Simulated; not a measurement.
## Energy, volume and coordination in TaAl₃N₄

Computed with DFT PBE, scalar-relativistic, plane waves, PAW. Settings: cutoff 420 eV, Γ-centred meshes spaced at most about 0.3 Å⁻¹, and about 0.25 Å⁻¹ or finer for metals (2π included), Gaussian smearing. No spin polarisation.

All energies are static (0 K, no zero-point motion). Rows are sorted by volume; energies count from the lowest form computed. Coordination counts N atoms around Al and Ta (those within 1.25 times the shortest such distance or 1.15 times the sum of covalent radii).

```tsv
row	form	source	atoms	coordination	V (Å³/atom)	gap on mesh (eV)	ΔE (meV/atom)
1	P-3m1	invented	8	Ta 6, Al 6	9.2	0	0
2	I4/mmm	invented	8	Ta 6, Al 6	9.3	0	?
3	P4/mmm	invented	8	Ta 6, Al 6	9.3	0	35
4	Pm-3m	invented	8	Ta 6, Al 6	9.4	0	139
5	P-6m2	invented	8	Ta 6, Al 6	9.6	0.04	277
6	P-6m2	invented	8	Ta 6, Al 6	9.7	0	389
```

The cell of row 2:

```cif
data_structure
_symmetry_space_group_name_H-M 'P 1'
_symmetry_Int_Tables_number 1
_cell_length_a 5.1533
_cell_length_b 5.1533
_cell_length_c 5.1533
_cell_angle_alpha 131.893
_cell_angle_beta 131.893
_cell_angle_gamma 70.398
_cell_volume 74.31
loop_
_atom_site_label
_atom_site_type_symbol
_atom_site_fract_x
_atom_site_fract_y
_atom_site_fract_z
_atom_site_occupancy
Ta1 Ta 0.00000 0.00000 0.00000 1
Al1 Al 0.50000 0.50000 0.00000 1
Al2 Al 0.25000 0.75000 0.50000 1
Al3 Al 0.75000 0.25000 0.50000 1
N1 N 0.73372 0.73372 0.00000 1
N2 N 0.26628 0.26628 0.00000 1
N3 N 0.50000 0.00000 0.50000 1
N4 N 0.00000 0.50000 0.50000 1
```

Q: Estimate the missing energy, and say where the row ranks.

A: 133 meV/atom, which puts it above row 3 and below row 4. Counting N atoms around Al and Ta, row 2 and the lowest form (row 1) both have Ta 6, Al 6.

An observed structure of this formula, if there is one, may be missing.

The k mesh leaves some 4 meV/atom of noise in the energy of each metallic cell. These runs have no spin–orbit coupling, which can matter for Ta. Cells relaxed within their symmetry can be saddle points. Some types were kept out of the candidates beforehand, so the set may lack a known form.
